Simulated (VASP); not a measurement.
# CsPbCl₃: optical spectrum of independent particles, by functional and spin-orbit coupling

CsPbCl₃, Pm-3m (no. 221), 5 atoms in the cell.

| Functional | Spin-orbit coupling | ε at zero frequency, electronic | Refractive index at 1064 nm | Direct gap on the mesh (eV) | Time (s) |
|---|---|---|---|---|---|
| PBE | no | 4.20 | 2.11 | 1.94 | 18 |
| LDA | no | 4.53 | 2.20 | 1.71 | 16 |
| PBEsol | no | 4.37 | 2.16 | 1.81 | 19 |
| r2SCAN | no | 3.76 | 1.98 | 2.31 | 92 |
| TB-mBJ | no | 3.12 | 1.79 | 3.04 | 164 |
| AM05 | no | 4.27 | 2.13 | 1.89 | 20 |
| PBE | yes | 4.67 | – | 0.86 | 82 |
| TB-mBJ | yes | 3.28 | 1.84 | 1.86 | 1032 |

Limits: rows 1, 2, 3, 4, 5, 6: spin-orbit coupling is left out, which can matter with atoms this heavy; the pull between electron and hole is left out.

## Input of the first row

INCAR:
```
SYSTEM = CsPbCl3
PREC = Accurate
ENCUT = 300
ISMEAR = 0
SIGMA = 0.02
EDIFF = 1E-7
LASPH = .True.
KPAR = 4
LWAVE = .True.
LCHARG = .False.
LOPTICS = .True.
ALGO = Normal
NBANDS = 50
NEDOS = 2000
CSHIFT = 0.1
GGA = PE
```

KPOINTS:
```
k-points
0
Gamma
  8 8 8
```

POSCAR:
```
CsPbCl3
1.0
    5.6050000000      0.0000000000      0.0000000000
    0.0000000000      5.6050000000      0.0000000000
    0.0000000000      0.0000000000      5.6050000000
Pb Cs Cl
1 1 3
Direct
    0.5000000000      0.5000000000      0.5000000000
    0.0000000000      0.0000000000      0.0000000000
    0.5000000000      0.0000000000      0.5000000000
    0.0000000000      0.5000000000      0.5000000000
    0.5000000000      0.5000000000      0.0000000000
```

Commands:
```
cat potpaw_PBE.64/Pb_d/POTCAR potpaw_PBE.64/Cs_sv/POTCAR potpaw_PBE.64/Cl/POTCAR > POTCAR
mpirun -np 4 vasp_std > vasp.out
```

Changes of row 7 against the first:
```
- NBANDS = 50
+ NBANDS = 100
+ LSORBIT = True
+ MAGMOM = 15*0
+ GGA_COMPAT = False
- mpirun -np 4 vasp_std > vasp.out
+ mpirun -np 4 vasp_ncl > vasp.out
```

VASP 6.6.1 took 18 s on 4 cores (AMD EPYC 9R45 (Zen 5)), a shared host.
